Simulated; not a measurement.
Input

```yaml
crystal:
  lattice:
    - [4.7806263217, 0.0, 0.0]
    - [0.0, 4.7806263217, 0.0]
    - [0.0, 0.0, 4.7806263217]
  atoms:
    - { symbol: Rb, position: [0.0, 0.0, 0.0] }
hamiltonian:
  xc: rpbe
  pseudopotentials:
    kind: paw
    paw:
      Rb: "pseudopotentials/Rb.paw"
basis:
  ecutwfc: 420
  fft_grid_basis: typed
kpoints:
  mp_grid: { grid: [11, 11, 11], shift: [0, 0, 0] }
magnetization:
  spin_polarized: false
scf:
  occupations: { method: fermi_dirac, width: 0.1 }
```

and its output:

```
Engine: dft, aarch64-unknown-linux-gnu
Pseudopotentials: kind: paw
Pseudopotential: Rb, paw, valence charge 9, recommended cutoff 420 eV (normal) 
Functional definition: RPBE
  parameter kappa = 0.804
  parameter beta = 0.06672455060314922
  exchange = rpbe_x(kappa = kappa, mu = beta*pi^2/3)
  correlation = pbe_c(beta = beta)
Crystal: 1 atoms, lattice volume = 109.258 Å³
Basis set: ecut = 420 eV, 2103 PW (Γ)
Bands: 9, of which v1, the nominal top of the filled ones, is band 5 counted from 1 (4 counted from 0)
Symmetry: 48 space group operations
Space group: Pm-3m (ITA 221), of the structure as read, at distance tolerance 4.8e-5 Å
k-points: 56 of 1331
Non-local potential: Rb, projectors of the file, l = 0: 3, l = 1: 2, l = 2: 2
PAW form: soft (Blöchl's): semilocal exchange-correlation on the pseudo side does not see the compensation charge
PAW frozen core: Rb, regenerated for the run's functional, and the local potential with it (the file was generated under x = pbe(κ = 0.804, μ = 0.2195149727645171), c = pbe(β = 0.06672455060314922))
PAW one-centre angular grid: Rb, 110 points (default); XC on 64 Gauss nodes
Initial density: superposition of atomic densities (neutral atoms: chi_scale 0, normalization atom), corrected by the library's trained network
Initial wavefunctions: pseudopotential atomic-orbital guess
Functional: x = rpbe, c = pbe(β = 0.06672455060314922)
SCF iter   1: F=—  HF=-3274.051065 eV  |F-HF|=—  |Δ(HF+E_count)|=         —  Δρ=1.06e-3  dr2=9.42e-4  ethr=1.77e-3  ⟨swp⟩=8.6  Hψ=4241  notcnv=0
SCF iter   2: F=—  HF=-3274.051921 eV  |F-HF|=—  |Δ(HF+E_count)|=   8.56e-4  Δρ=6.99e-4  dr2=4.32e-4  ethr=1.05e-5  ⟨swp⟩=2.3  Hψ=1178  notcnv=0
SCF iter   3: F=—  HF=-3274.052116 eV  |F-HF|=—  |Δ(HF+E_count)|=   1.95e-4  Δρ=1.64e-4  dr2=1.20e-5  ethr=4.80e-6  ⟨swp⟩=2.8  Hψ=783  notcnv=0
SCF iter   4: F=—  HF=-3274.052125 eV  |F-HF|=—  |Δ(HF+E_count)|=   9.04e-6  Δρ=2.79e-5  dr2=9.13e-7  ethr=1.33e-7  ⟨swp⟩=2.5  Hψ=704  notcnv=0
SCF iter   5: F=—  HF=-3274.052126 eV  |F-HF|=—  |Δ(HF+E_count)|=   6.99e-7  Δρ=1.77e-5  dr2=1.67e-7  ethr=1.01e-8  ⟨swp⟩=2.6  Hψ=784  notcnv=0
SCF iter   6: F=-3274.052126 eV  HF=-3274.052126 eV  |F-HF|=1.22e-9  |Δ(HF+E_count)|=   2.29e-8  Δρ=2.51e-6  dr2=1.81e-9  ethr=1.11e-9  ⟨swp⟩=2.0  Hψ=986  notcnv=0
SCF 1 converged in 6 iterations: F = -3274.052126 eV  dr2 = 1.81e-9
SCF converged after 6 iterations
Free energy (F): -3274.052126 eV
Harris-Foulkes:  -3274.052126 eV  (|F-HF|=1.22e-9)
Internal energy: -3274.021077 eV  (E = F + TS)
E sigma→0 (E₀):  -3274.036602 eV
Entropy (-TS):   -0.031049 eV (-31.049 meV/atom)
Fermi energy:    1.390194 eV
--- Per-component energies (eV) ---
  E_band       = -126.187484
  E_kinetic    = 190.594268
  E_local      = -756.229850  (includes V_loc(G=0)·N_el)
  E_nonlocal   = 172.388856
  E_hartree    = 219.198625
  E_xc         = -129.773867
  E_vxc        = -135.172757  (∫ρ·V_xc dr)
  E_paw        = -2624.012853  (= ΣΔE_a)
  E_vpaw       = -36.165009  (= ΣTr[D̂ρ^β])
  E_aug_tail   = -0.000001  (compensation charges beyond the density's cutoff)
  E_ewald      = -346.120161
  E_core_change = -0.066094  (= ΣΔE_core)
  E_smearing   = -0.031049  (= −TS)
  E_closure    = 0.000000  (closes the sum)
  Σ components = -3274.052126   (vs F -3274.052126, Δ=0.00e0)
```

Run time: the run behind this needed 1.2 s of wall time on 2 threads (processor not recorded). The program was a development build.
